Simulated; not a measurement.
The elements of this relaxed trial crystal are hidden behind letters.

```
lattice vectors (Å)
  -2.1991    2.1991   15.5423
   2.1991   -2.1991   15.5423
   2.1991    2.1991  -15.5423
fractional positions
X 0.6000 0.6000 0.0000
X 0.4000 0.4000 0.0000
Z 0.0000 0.0000 0.0000
Z 0.2002 0.2002 0.0000
Z 0.7998 0.7998 0.0000
Q 0.5500 0.0500 0.5000
Q 0.1501 0.6501 0.5000
Q 0.7500 0.2500 0.5000
Q 0.3499 0.8499 0.5000
Q 0.9500 0.4500 0.5000
```

These are results of DFT PBE, scalar-relativistic, plane waves, PAW, not measurements. Plane waves to 420 eV, a 12×12×12 mesh through Γ for the 10-atom cell and 0.01 eV Gaussian smearing; no spin polarisation.

- Space group: I-4m2 (No. 119)
- Conventional cell: a = 4.398 Å, c = 31.085 Å
- Volume per atom: 30.07 Å³
- Density: 4.82 g/cm³
- Energy over the elements: −0.166 eV/atom
- Gap on the 12×12×12 mesh of the 10-atom cell: 0.24 eV

Energies are uncorrected and count from the elements' standard states at the same level.

Question: X is a p-block element of period 3, Z is a p-block element of period 4 and Q is a p-block element of period 5. Which elements are they?

Answer: X = Al, Z = Ga, Q = Sb, so the formula is Al2Ga3Sb5. Density times volume gives a mean mass of 4.82 × 30.07/1.6605 = 87.3 u per atom, and this set has 87.2 u. Al is surrounded by 4 Sb at 2.69 Å; around Ga on a site of symmetry -4m2 lie 4 Sb at 2.69 Å; Sb on a site of symmetry 2mm is surrounded by 2 Ga at 2.69 Å and 2 Al at 2.69 Å; 3 more sites not described. Other sets within the hints have nearly the same mass, so mass alone doesn't settle it; this one was computed.

These runs have no spin–orbit coupling, which can matter for Sb. Kohn–Sham gaps at this level usually fall short of measured ones. The missing spin–orbit coupling can work the other way here. A later test with randomly moved atoms came back to the same energy, though modes that don't fit the test's cell weren't probed.

Wall time of the runs with 10 atoms in the input, where recorded: PBE single point, 16 s; PBE cell relaxation (2 runs), 2 to 7.9 min each. They ran on 4 threads of Arm Neoverse V1. Launch command: `dft run input.yaml --threads 4 --pin off --max-ram 8192MiB --backend cpu --events-out ev --progress --plain --runs-dir out`. The times give a sense of scale, and aren't a controlled comparison. The hosts were shared, so the times are rough. The program was a development build.
